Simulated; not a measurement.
# C(111) with Br on 25 % of the top atoms and H on the rest: bands and core levels, part 2 of 4

What would XPS and angle-resolved spectra of C(111) with Br on 25 % of the top atoms and H on the rest look like?

DFT, PBE, plane-wave PAW, scalar-relativistic; PAW set soft_1.

So far, gap on the k-mesh (eV): step 2 (relaxation) 2.74.

### Step 3. Bands by layer

This is the main run. States are solved along the surface zone's path and weighed by where they lie along the normal, since photoemission sees the top layers. The cell holds 4 small cells, so the bands are unfolded.

File input.yaml:

```yaml
crystal:
  lattice:
    - [5.044499777, 0.0, 0.0]
    - [2.5222498885, 4.3686649563, 0.0]
    - [0.0, 0.0, 21.6536689229]
  atoms:
    - { symbol: Br, position: [0.0, 0.0, 0.6829152366] }
    - { symbol: H, position: [0.4999750706, 4.98589e-05, 0.638477427] }
    - { symbol: H, position: [4.98589e-05, 0.4999750706, 0.638477427] }
    - { symbol: H, position: [0.4999750706, 0.4999750706, 0.638477427] }
    - { symbol: C, position: [0.0, 0.0, 0.5874224166] }
    - { symbol: C, position: [0.4997209668, 0.0005580664, 0.5876945886] }
    - { symbol: C, position: [0.0005580664, 0.4997209668, 0.5876945886] }
    - { symbol: C, position: [0.4997209668, 0.4997209668, 0.5876945886] }
    - { symbol: C, position: [0.8330366227, 0.3339267545, 0.5656240404] }
    - { symbol: C, position: [0.3333333333, 0.3333333333, 0.5648252791] }
    - { symbol: C, position: [0.8330366227, 0.8330366227, 0.5656240404] }
    - { symbol: C, position: [0.3339267545, 0.8330366227, 0.5656240404] }
    - { symbol: C, position: [0.8339583387, 0.3320833227, 0.4934618099] }
    - { symbol: C, position: [0.3333333333, 0.3333333333, 0.4933872786] }
    - { symbol: C, position: [0.8339583387, 0.8339583387, 0.4934618099] }
    - { symbol: C, position: [0.3320833227, 0.8339583387, 0.4934618099] }
    - { symbol: C, position: [0.1666809924, 0.1666809924, 0.4696456786] }
    - { symbol: C, position: [0.6666380153, 0.1666809924, 0.4696456786] }
    - { symbol: C, position: [0.1666809924, 0.6666380153, 0.4696456786] }
    - { symbol: C, position: [0.6666666667, 0.6666666667, 0.4700586587] }
    - { symbol: C, position: [0.1666666667, 0.1666666667, 0.398309041] }
    - { symbol: C, position: [0.6666666667, 0.1666666667, 0.398309041] }
    - { symbol: C, position: [0.1666666667, 0.6666666667, 0.398309041] }
    - { symbol: C, position: [0.6666666667, 0.6666666667, 0.398309041] }
    - { symbol: C, position: [0.0, 0.0, 0.374532373] }
    - { symbol: C, position: [0.5, 0.0, 0.374532373] }
    - { symbol: C, position: [0.0, 0.5, 0.374532373] }
    - { symbol: C, position: [0.5, 0.5, 0.374532373] }
    - { symbol: H, position: [0.0, 0.0, 0.323270852] }
    - { symbol: H, position: [0.5, 0.0, 0.323270852] }
    - { symbol: H, position: [0.0, 0.5, 0.323270852] }
    - { symbol: H, position: [0.5, 0.5, 0.323270852] }
kpoints:
  mp_grid: { grid: [6, 6, 1] }
scf:
  occupations: { method: fermi_dirac, width: 0.02 }
  n_extra_bands: 23
hamiltonian:
  xc: pbe
  pseudopotentials: { kind: paw, paw: { folder: soft_1 } }
output:
  forces: true
  write_potential: true
  volumetric_format: []
  dos:
    projected:
      site_lists:
        adsorbate: [0, 1, 2, 3]
        layer_1: [4, 5, 6, 7]
        layer_2: [8, 9, 10, 11]
        layer_3: [12, 13, 14, 15]
        middle: [16, 17, 18, 19]
        other_layers: [20, 21, 22, 23, 24, 25, 26, 27, 28, 29, 30, 31]
    de: 0.05
    e_range: [-30, 12]
    method: { smearing: { sigma: 0.12, scheme: gaussian } }
  eigenstates:
    kpoints:
      - [0.33333333, -0.33333333, 0.0]
      - [0.25, -0.375, 0.0]
      - [0.16666667, -0.41666667, 0.0]
      - [0.08333333, -0.45833333, 0.0]
      - [0.0, 0.5, 0.0]
      - [-0.08333333, 0.45833333, 0.0]
      # [... 29 more points ...]
      - [0.25, 0.5, 0.0]
      - [0.29166667, -0.41666667, 0.0]
    e_range: [-8.0, 6.0]
    unfold:
      supercell_matrix: [[2, 0, 0], [0, 2, 0], [0, 0, 1]]
      layers:
        axis: 3
        edges: [0.138545, 0.426339, 0.426439, 0.573949, 0.574049, 0.867639]
efield:
  axis: 3
  dipole_correction: true
```

Launch:

```bash
$ dft run input.yaml --threads 4 --pin off --max-ram 11264MiB --backend cpu --events-out ev --progress --plain --runs-dir out
```

Numbers of over 12 decimals in the logs are rounded to 6 here.

What it wrote:

```text
[...]
Crystal: 32 atoms, lattice volume = 477.198 Å³
Basis set: ecut = 420 eV, 9403 PW (Γ), exchange–correlation on 72×72×300 points (8 copies of the dense FFT grid, shifted against one another)
Bands: 78, of which v1, the nominal top of the filled ones, is band 55 counted from 1 (54 counted from 0)
Symmetry: 6 space group operations
[...]
k-points: 7 of 36 (time reversal used)
[...]
SCF iter   1: F=—  HF=-8926.982996 eV  |F-HF|=—  |Δ(HF+E_count)|=         —  Δρ=8.56e-2  dr2=3.40e1  ethr=3.10e-3  p=0.000 e·Å  D=1.84e-6 V/Å  ΔV_dip=-0.00 eV  dr2_dipole=2.40e-2  V_vac-E_F(+/−)=6.41/6.41 eV  ⟨swp⟩=8.7  Hψ=3315  notcnv=0  defer=49
[...]
SCF iter  10: F=-8915.794078 eV  HF=-8915.794078 eV  |F-HF|=9.68e-10  |Δ(HF+E_count)|=   3.37e-7  Δρ=2.97e-6  dr2=4.06e-8  ethr=9.09e-11  p=-0.200 e·Å  D=-7.60e-2 V/Å  ΔV_dip=1.65 eV  dr2_dipole=3.25e-11  V_vac-E_F(+/−)=3.95/2.31 eV  ⟨swp⟩=40.9  Hψ=8167  notcnv=0
SCF 1 converged in 10 iterations: F = -8915.794078 eV  dr2 = 4.06e-8
[...]
NSCF: frozen V_eff on 37 k-points
efield: sawtooth ramp at fractional position 0.9531 (kept from the solve that this one continues, or follows in the run), width 0.1000; the density the first Hamiltonian is built on has a dipole p = -0.200 e·Å; the dipole correction subtracts the counter field D = -7.60e-2 V/Å, which shifts the + side's vacuum level by +1.65 eV against the − side's; the planar-averaged density in the ramp window peaks in size at 9.1e-6 e/Å³
[...]
SCF converged after 10 iterations
Free energy (F): -8915.794078 eV
[...]
Internal energy: -8915.794078 eV  (E = F + TS)
E sigma→0 (E₀):  -8915.794078 eV
Fermi energy:    2.589720 eV
Dipole field:    D = -0.075997 V/Å  (p = -0.200415 e·Å, saw-weighted, corrected)
Work function:   Φ+ = 3.9541 eV   Φ− = 2.3083 eV
[...]
--- Forces (eV/Å), atoms counted from 1 ---
  atom   1  Br     0.00000000     0.00000000     0.00252227
  atom   2  H     -0.00000000     0.00121854     0.00488194
  atom   3  H      0.00105528    -0.00060927     0.00488194
  atom   4  H     -0.00105528    -0.00060927     0.00488194
  atom   5  C      0.00000000    -0.00000000    -0.00328169
  atom   6  C     -0.00000000     0.00513892    -0.00063920
  atom   7  C      0.00445043    -0.00256946    -0.00063920
  atom   8  C     -0.00445043    -0.00256946    -0.00063920
  atom   9  C      0.00000000     0.00455021    -0.00670101
  atom  10  C     -0.00000000     0.00000000    -0.00313974
  atom  11  C     -0.00394060    -0.00227511    -0.00670101
  atom  12  C      0.00394060    -0.00227511    -0.00670101
  atom  13  C      0.00000000     0.00001279     0.00400406
  atom  14  C      0.00000000    -0.00000000     0.00133846
  atom  15  C     -0.00001108    -0.00000640     0.00400406
  atom  16  C      0.00001108    -0.00000640     0.00400406
  atom  17  C     -0.00046873    -0.00027062     0.00313641
  atom  18  C      0.00046873    -0.00027062     0.00313641
  atom  19  C      0.00000000     0.00054125     0.00313641
  atom  20  C      0.00000000     0.00000000    -0.01016140
  atom  21  C     -0.01642220    -0.00948136    -0.92588836
  atom  22  C      0.01642220    -0.00948136    -0.92588836
  atom  23  C     -0.00000000     0.01896272    -0.92588836
  atom  24  C     -0.00000000    -0.00000000    -0.79791735
  atom  25  C      0.00000000     0.00000000     0.75348134
  atom  26  C      0.00000000     0.00575553     0.79010369
  atom  27  C      0.00498444    -0.00287777     0.79010369
  atom  28  C     -0.00498444    -0.00287777     0.79010369
  atom  29  H      0.00000000    -0.00000000     0.11074739
  atom  30  H      0.00000000    -0.00442200     0.11321535
  atom  31  H     -0.00382957     0.00221100     0.11321535
  atom  32  H      0.00382957     0.00221100     0.11321535
  max |Σ_I F_I| component: 7.20e-5 eV/Å
--- Band table (eV; the first three rows and the last of 7) ---
  k-point 0: bands = [... 51 lower, 0.1749, 0.1749, 1.2115, 1.2115, 3.9542, 4.3211, 5.6364, 6.1054, ... 19 higher]
  k-point 1: bands = [... 51 lower, -0.1639, -0.1314, 0.5001, 0.9524, 4.0952, 4.4059, 5.8506, 6.2165, ... 19 higher]
  k-point 2: bands = [... 51 lower, -0.6979, -0.5951, -0.0570, 0.3000, 4.2748, 4.7625, 6.3113, 6.4680, ... 19 higher]
  k-point 6: bands = [... 51 lower, -0.8117, -0.6484, -0.2542, -0.0465, 4.3716, 6.0399, 6.0400, 6.0429, ... 19 higher]
```

Wall time 2.5 min (4 threads of Intel Xeon at 2.50GHz (Skylake/Cascade Lake), shared host); peak memory 1.8 GiB; 6.7 min of CPU time.

The column dr2 measures how far the density is from self-consistency, as an energy; F and HF (Harris–Foulkes) agree once it is small.

Numbers from this step:

```yaml
fermi_energy: 2.590 eV
gap_on_the_k_mesh: 2.743 eV
zero_of_energy: valence-band maximum
share_of_occupied_states_in_no_projected_shell: 0.0036 of the occupied states in the window
ionisation_potential_lower_face: 3.687 eV
```

A(k,E), total over k along the path and E. Zero: valence-band maximum.

Values in eV⁻¹, 12 rows by 16 columns, each cell a mean:
```
0.77 0.90 0.59 1.17 1.54 1.72 2.07 1.81 1.44 1.48 1.20 1.43 1.19 1.02 0.80 0.75
0.15 0.19 0.53 0.53 1.12 1.23 1.15 1.17 1.34 1.08 1.14 0.93 0.99 0.40 0.21 0.15
0.03 0.04 0.06 0.48 0.60 0.72 1.09 0.99 0.52 0.73 0.36 0.15 0.12 0.07 0.04 0.03
0.13 0.14 0.17 0.25 0.62 1.04 1.02 1.04 0.96 0.39 0.22 0.17 0.15 0.14 0.13 0.13
0.02 0.03 0.03 0.05 0.09 0.18 0.32 0.26 0.13 0.08 0.05 0.05 0.05 0.04 0.03 0.02
0.02 0.02 0.03 0.04 0.07 0.13 0.27 0.20 0.10 0.06 0.04 0.03 0.03 0.03 0.02 0.02
0.04 0.04 0.05 0.08 0.19 0.92 1.68 1.46 0.53 0.13 0.08 0.06 0.05 0.04 0.04 0.04
0.29 0.30 0.37 0.67 1.19 2.16 2.56 2.42 1.78 1.18 0.53 0.36 0.34 0.32 0.31 0.29
0.25 0.35 0.82 0.78 1.66 1.93 1.48 1.74 1.91 1.37 1.53 1.33 0.98 0.53 0.29 0.25
0.44 0.85 0.64 1.48 1.62 1.02 0.23 0.41 1.40 1.44 1.12 1.10 1.20 1.33 0.95 0.42
2.05 1.24 1.35 1.66 1.72 0.83 0.74 0.75 1.18 1.52 1.44 1.52 1.50 1.31 0.95 1.97
0.76 0.92 1.30 1.11 0.66 0.14 0.12 0.12 0.25 0.81 0.76 1.08 1.13 1.32 1.80 0.87
```
Columns: k along the path (Å⁻¹) from 0 to 3.93; rows upwards: E (eV) from -6.32 to 7.08.

A(k,E), top over k along the path and E. Zero: valence-band maximum.

Ten even steps from '0' (0.01 eV⁻¹) to '9' (0.77 eV⁻¹), each cell a mean:
```
222111246657875444456533222222
653223564433333457643222223356
111111037644444475321122111111
000000001587777731001111110000
000000000023432100000000000000
000000000011111000000000000000
111122233444444433222111111111
000000000112221100000000000000
000000000000000000000000000000
000000000000000000000000000000
000000000000000000000000000000
000000000013431000000000000000
000000000133333210000000000000
322222333569997554332111111123
445565546797778965656677776544
222233345644235565455332222222
001321144431112543423555532100
123112534410001234244222233311
654446676421112365655555323577
654233444333333334224555662136
321343221000000011211233246543
012342320000000002223332234410
```
Columns: k along the path (Å⁻¹) from 0 to 3.93; rows upwards: E (eV) from -6.32 to 7.08.

A(k,E), middle over k along the path and E. Zero: valence-band maximum.

Ten even steps from '_' (0.00 eV⁻¹) to '@' (1.46 eV⁻¹), each cell a mean:
```
....::..____::--====++##%%##==::......::::::::::::::........
..__________________............::::::..::------++--::......
________________________________..::::::::--==++--__________
______________________________________..::....______________
____________________________________________________________
____________________________________________________________
____________________________________________________________
____________________________________________________________
____________________________________________________________
____________________________________________________________
________________________..__________________________________
____________________..==##**::______________________________
________________..::++++--==++==..__________________________
____________..::--++++**##****++++==..______________________
__________..::::==++**##@@%%++**====++::..__________________
________::::..--++++**%%++##%%++==----**++::....____________
______--::__..++====**::__..==****::::::--******++--..______
__..--......++--==**::______..--==##::::::....::--==----..__
--==--::::**++++++++....____..====++##==--::::::::..--==++--
%%**--..--==----++--::::::::::::------==++==------::....--%%
::::..--==--::----______________::..::..::==++++==::====++--
__..::--::..--==..________________==..::::------==++++==____
```
Columns: k along the path (Å⁻¹) from 0 to 3.93; rows upwards: E (eV) from -6.32 to 7.08.

A(k,E), bottom over k along the path and E. Zero: valence-band maximum.

Ten even steps from '0' (0.00 eV⁻¹) to '9' (1.19 eV⁻¹), each cell a mean:
```
345511324446764222334554212333
000351121222222323225544432100
000035112111111123244333200000
000003611221112211363100000000
000000262112221114620000000000
000000027511111365100000000000
000000001476556620000000000000
000000000013442100000000000000
000000000000000000000000000000
000000000000000000000000000000
000000000000100000000000000000
000000000014652000000000000000
000000000244344310000000000000
000000012468997442000000000000
000000124575556743310000000000
000012134643224454343211000000
000210144330001443423455421000
012111534310000234244221232200
233336566311111254544554323443
764234444222222234223444652136
532353331000000011211222246566
023442420000000002223331224510
```
Columns: k along the path (Å⁻¹) from 0 to 3.93; rows upwards: E (eV) from -6.32 to 7.08.

Peaks of A(k,E) at the labelled points: for each region the eleven nearest the zero at most, each over 6 % of that point's highest, less those above the energy where the solved bands run out; weight and spread sum the levels within three half widths or 0.3 eV, so near peaks share levels. Peaks of the spectral function, the first 40 of 94 rows:

```
point  weight on  E (eV)  A (1/eV)  weight near the peak  rms spread of levels (eV)
    K      total   -4.88      3.53                 3.854                      0.315
    K      total   -4.38     2.046                 2.972                       0.26
    K      total   -2.06     0.477                 0.432                      0.291
    K      total   -1.36      0.42                 0.308                      0.163
    K      total    3.16     0.275                 0.164                          0
    K      total    6.24     0.958                 0.657                      0.098
    K        top    -5.2     0.446                 0.493                      0.215
    K        top   -4.86     0.621                 0.892                      0.353
    K        top   -4.36     0.784                 0.766                      0.268
    K        top   -2.06     0.433                 0.415                      0.291
    K        top   -1.36     0.389                 0.296                      0.161
    K        top    3.16     0.219                 0.134                          0
    K        top    6.22      0.64                 0.461                      0.084
    K     middle   -4.88     1.899                 1.597                      0.238
    K     middle    6.24     0.203                 0.137                      0.089
    K     bottom   -5.24     1.264                 1.142                       0.18
    K     bottom   -4.96     1.063                 1.137                      0.174
    K     bottom   -4.38      0.51                 0.707                      0.256
    Γ      total   -4.64     1.189                 1.015                      0.146
    Γ      total   -1.96     3.689                 3.104                      0.247
    Γ      total    -1.4     2.665                 5.086                      0.421
    Γ      total   -1.04     3.754                 2.915                      0.183
    Γ      total       0      3.38                 1.996                          0
    Γ      total    2.76     1.593                 1.472                      0.183
    Γ      total    3.08       1.5                 1.472                      0.183
    Γ      total    4.44     1.852                 1.779                      0.234
    Γ      total    4.88     1.742                 1.779                      0.234
    Γ      total     5.6     1.477                 1.049                      0.239
    Γ      total    6.16     1.051                 1.779                      0.512
    Γ        top   -4.62     0.398                 0.334                      0.148
    Γ        top   -3.08      0.14                 0.063                      0.045
    Γ        top   -1.92     0.684                 0.626                      0.247
    Γ        top    -1.4     0.649                 1.162                        0.4
    Γ        top   -1.04     0.983                 0.763                       0.18
    Γ        top       0     0.535                 0.304                          0
    Γ        top    2.78     0.353                 0.374                      0.181
    Γ        top     3.1     0.434                 0.374                      0.181
    Γ        top    4.46     0.415                 0.611                      0.209
    Γ        top     4.9       0.8                 0.611                      0.209
    Γ        top    5.58     0.485                 0.293                      0.179
```

The DOS has structure finer than the step of the table below, so its rows give means over 2 eV, whole bins alone (the curve runs from -22.2 to 7.75 eV). Peaks (eV: height): total -6.0: 14.9, -4.7: 13.7, -4.2: 16.9, 7.2: 14.8; C 2p -6.0: 12.9, -4.7: 11.8, -4.2: 13.3, -2.8: 9.30; C 2s -15.9: 3.34, -14.5: 3.99, -13.4: 3.40, -9.9: 3.46; H 1s -4.2: 2.22, 5.0: 1.21, 5.8: 1.57, 6.2: 1.01; Br 4p -4.1: 1.08, -1.8: 7.86, 3.1: 2.18.

The DOS by E, zero at the valence-band maximum; means over each step; values in states/eV/cell:

```
E (eV)  total   C 2p    C 2s     H 1s    Br 4p    Br 4s
   -20  0.925  0.220   0.675   0.0200  0.00113  0.00169
   -18   2.37  0.811    1.45   0.0629  0.00468   0.0185
   -16   3.86   1.37    2.13    0.107  0.00831    0.223
   -14   4.69   1.69    2.26    0.136  0.00357    0.583
   -12   3.71   2.14    1.32    0.173  0.00742   0.0405
   -10   5.03   3.21    1.51    0.237   0.0163   0.0299
    -8   6.79   5.21   0.946    0.486   0.0626   0.0314
    -6   8.15   6.93   0.550    0.511    0.115   0.0125
    -4   10.9   9.12   0.423    0.868    0.442   0.0150
    -2   7.85   5.46   0.135    0.327     1.90   3.3e-4
     0  0.731  0.687  0.0117  0.00755   0.0209   1.8e-5
     2  0.355  0.131  0.0279   0.0250   0.0914  0.00873
     4   2.47  0.567   0.191    0.365    0.246   0.0234
     6   8.31   2.45    1.29    0.785   0.0181  0.00337
```

Sums over each group's atoms; a table of it gives point samples, which can step over narrow peaks. The DOS of the group by E, zero at the valence-band maximum; 7 of 14 lines; values in states/eV:

```
E (eV)  other layers: C 2p  layer 1: C 2p  layer 2: C 2p  middle: C 2p  layer 3: C 2p  adsorbate: Br 4p  other layers: C 2s
   -21                   0              0              0             0              0                 0                   0
   -20              0.0876         0.0462         0.0458        0.0521         0.0518           0.00163               0.222
   -19               0.105         0.0544         0.0619         0.112          0.114           0.00233               0.270
   -18              0.0605         0.0309         0.0331        0.0466         0.0482           0.00146               0.151
   -17               0.417          0.219          0.239         0.315          0.318           0.00535               0.700
   -16               0.588          0.299          0.355         0.383          0.370            0.0115               0.918
   -15               0.439          0.251          0.259         0.194          0.212           0.00830               0.673
   -14               0.344          0.216          0.160         0.216          0.227           0.00207               0.527
   -13               0.419         0.0409          0.374         0.168          0.204           0.00422               0.401
   -12               0.355          0.186          0.228         0.103          0.102           0.00154               0.221
   -11                1.15          0.461          0.694          1.00          0.893            0.0165               0.634
   -10                2.00          0.819           1.02          1.03          0.899            0.0429                1.09
    -9                1.42          0.779          0.744         0.872          0.864            0.0136               0.751
    -8                2.29           1.16          0.789         0.941          0.994            0.0510               0.343
    -7                2.63           1.01          0.973          1.27           1.28             0.108               0.266
    -6                4.24           1.96           1.90          2.07           2.16             0.183               0.220
    -5                3.64           2.00           1.65          1.12           1.03             0.138               0.183
    -4                3.12           1.85           1.44          1.63           1.49             0.760               0.104
    -3                2.80           1.36           1.55          1.44           1.50             0.460              0.0444
    -2                1.89          0.795           1.09         0.928          0.909              3.72              0.0468
    -1               0.696          0.399          0.342         0.375          0.416             0.332             0.00998
     0               0.164         0.0728         0.0400        0.0965          0.104            5.5e-4                   0
     1                   0              0              0             0              0                 0                   0
     2                   0              0              0             0              0                 0                   0
     3              0.0871           1.80         0.0315        0.0723          0.226              1.58              0.0353
     4               0.256        0.00400        0.00293        0.0371         0.0128            4.5e-4               0.150
     5               0.497          0.143         0.0355        0.0690          0.132            0.0177               0.344
     6               0.645          0.328          0.294         0.400          0.347            0.0196               0.476
     7                1.92          0.654          0.712         0.732          0.711            0.0247               0.542
```

(Part 2 of 4 ends here.)

[Logs are printed without paths, hosts, clocks, repeated set-up lines and the standing remarks that a program may print on its own settings, such as how far it seeks lower states.]

[Hosts, paths, dates, database ids (printed as entryN), source tags and the programs' standing remarks are cut or masked in the printed files.]

[Maps of the electrostatic potential energy from the program leave out the sawtooth potential of an applied field or a dipole correction, so their vacuum need not be flat; work functions include it.]
